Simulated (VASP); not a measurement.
# KCl: relaxation of the cell

KCl, Fm-3m (no. 225), 2 atoms in the cell. RPBE; PAW potentials K_sv_GW, Cl_GW (PBE set).

What the run is for: choice of potentials; Relaxation passes: 2.

## Input

INCAR.step1:
```
SYSTEM = KCl
GGA      = RP             ! functional
ISMEAR   = 0              ! smearing method
SIGMA    = 0.03           ! smearing width, eV
LWAVE    = .FALSE.        ! write WAVECAR
LCHARG   = .FALSE.        ! write CHGCAR
NSW      = 60             ! ionic steps
PREC     = Accurate       ! precision mode
LASPH    = .TRUE.         ! aspherical terms in the spheres
LREAL    = .FALSE.        ! projectors in reciprocal space
ALGO     = Normal         ! electronic algorithm
EDIFF    = 1E-7           ! SCF threshold, eV
NELM     = 120            ! most SCF steps
GGA_COMPAT= .FALSE.      
IBRION   = 2              ! ionic algorithm
ISIF     = 3              ! what is computed and relaxed
EDIFFG   = -0.005         ! ionic threshold
NELMIN   = 4            
ENCUT    = 500            ! plane-wave cutoff, eV
EFERMI   = MIDGAP        
```

INCAR.step3, as INCAR.step1 but for:
```
- NSW = 60
- IBRION = 2
- ISIF = 3
- EDIFFG = -0.005
- NELMIN = 4
+ ISIF = 2
```

KPOINTS:
```
k-points
0
Gamma
  6 6 6
```

POSCAR.step1:
```
KCl
1.0
    0.0000000000      3.1464700000      3.1464700000
    3.1464700000      0.0000000000      3.1464700000
    3.1464700000      3.1464700000      0.0000000000
K Cl
1 1
Direct
    0.0000000000      0.0000000000      0.0000000000
    0.5000000000      0.5000000000      0.5000000000
```

Commands (each step's output is kept before the next begins):
```
cat potpaw_PBE.64/K_sv_GW/POTCAR potpaw_PBE.64/Cl_GW/POTCAR > POTCAR
cp INCAR.step1 INCAR
cp POSCAR.step1 POSCAR
mpirun -np 1 vasp_std > vasp.out
cp CONTCAR POSCAR
mpirun -np 1 vasp_std > vasp.out
cp CONTCAR POSCAR
cp INCAR.step3 INCAR
mpirun -np 1 vasp_std > vasp.out
```

## Result

- Volume (A^3): 70.736
- Pressure left (GPa): 0.02
- Ionic steps: 6
- SCF steps in all: 89

Ionic steps, the passes one after another, each with its plane waves set up anew:

| Step | Energy (eV) | Volume (A^3/atom) | Pressure (GPa) | SCF steps |
|---|---|---|---|---|
| 1 | -8.91591 | 31.1509 | 2.26 | 15 |
| 2 | -8.95568 | 33.1702 | 0.97 | 12 |
| 3 | -8.96655 | 35.9842 | -0.26 | 12 |
| 4 | -8.96771 | 35.3359 | -0.02 | 13 |
| 5 | -8.97288 | 35.3359 | 0.03 | 15 |
| 6 | -8.97289 | 35.3682 | 0.02 | 7 |

The volume after each pass is 35.3359, 35.3682 A^3/atom.

VASP 6.6.1 took 102 s on 1 core (Intel Xeon Platinum 8488C (Sapphire Rapids)), a shared host.
